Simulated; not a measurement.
# A bilayer of two TaS₂ sheets: two sheets slid over each other

Program: an electronic-structure code. Level of theory: DFT PBE+D3(BJ), scalar-relativistic, plane waves, PAW. These are calculated values, not measurements.

## 1. Starting point

It takes space group P-3m1 (No. 164, trigonal). Conventional cell: a = 3.328 Å, b = 3.328 Å, c = 5.787 Å, α = 90.00°, β = 90.00°, γ = 120.00°. Around Ta (site symmetry -3m) lie 6 S at 2.47 Å. Around S (site symmetry 3m) lie 3 Ta at 2.47 Å.

Coordinates:

```cif
data_structure
_symmetry_space_group_name_H-M 'P-3m1'
_symmetry_Int_Tables_number 164
_cell_length_a 3.3283
_cell_length_b 3.3283
_cell_length_c 5.7868
_cell_angle_alpha 90.000
_cell_angle_beta 90.000
_cell_angle_gamma 120.000
_cell_volume 55.52
loop_
_atom_site_label
_atom_site_type_symbol
_atom_site_symmetry_multiplicity
_atom_site_Wyckoff_symbol
_atom_site_fract_x
_atom_site_fract_y
_atom_site_fract_z
_atom_site_occupancy
Ta1 Ta 1 a 0.00000 0.00000 0.00000 1
S1 S 2 d 0.33333 0.66667 0.26700 1
```

This cell was relaxed beforehand with the same method: volume 18.51 Å³/atom, gap on the mesh none (metal).

## 2. The grid

Atoms count from 1 in the order of the input.

The upper layer of a bilayer is slid over the lower one; relaxed at each slide: the heights of all atoms; the origin of the map has S4 above S3.

First coordinate, slide of the upper layer along the first cell vector, from S4 above S3: 6 values from 0.000 to 0.833, periodic. Second coordinate, slide of the upper layer along the second cell vector, from S4 above S3: 6 values from 0.000 to 0.833, periodic.

Relaxed at each point: the heights of all atoms. Points are written as (first, second).

The two vectors of the plane (Å): (3.344, 0.000, 0.000); (-1.672, 2.896, 0.000).

## 3. Grid point (0/6, 0/6) of the map's two axes

The input, input.yaml:

```yaml
crystal:
  lattice:
    - [3.3435339237, 0.0, 0.0]
    - [-1.6717669619, 2.8955853164, 0.0]
    - [0.0, 0.0, 23.6702361997]
  atoms:
    - { symbol: S, position: [0.6666666667, 0.3333333333, 0.1901121713] }
    - { symbol: Ta, position: [0.0, 0.0, 0.2552808936] }
    - { symbol: S, position: [0.3333333333, 0.6666666667, 0.320449616] }
    - { symbol: S, position: [0.3333333333, 0.6666666667, 0.4700467712] }
    - { symbol: Ta, position: [-0.3333333333, 0.3333333333, 0.5352154935] }
    - { symbol: S, position: [0.0, 1.0, 0.6003842158] }
basis:
  ecutwfc: 420
kpoints:
  mp_grid: { grid: [12, 12, 1] }
hamiltonian:
  xc: pbe
  dispersion: d3bj
scf:
  occupations: { method: gaussian, width: 0.1 }
output:
  forces: true
  eigenvalues: true
relax:
  adjacent_minimum: "off"
  f_tol: 0.003
  max_steps: 20
  constraints: [{ site: 0 }, { sites: [1, 2, 3, 4, 5], fix: xy }]
efield:
  axis: 3
  dipole_correction: true
  ramp_width: 0.04
```

Started as:

```console
> dft run input.yaml --threads 1 --pin off --max-ram 3072MiB --backend cpu --events-out ev --progress --plain --runs-dir out
```

Q: Estimate wall time and peak memory on 1 thread of Intel Xeon Platinum 8488C (Sapphire Rapids), shared host.

About 36 s, with a peak of 0.59 GiB.
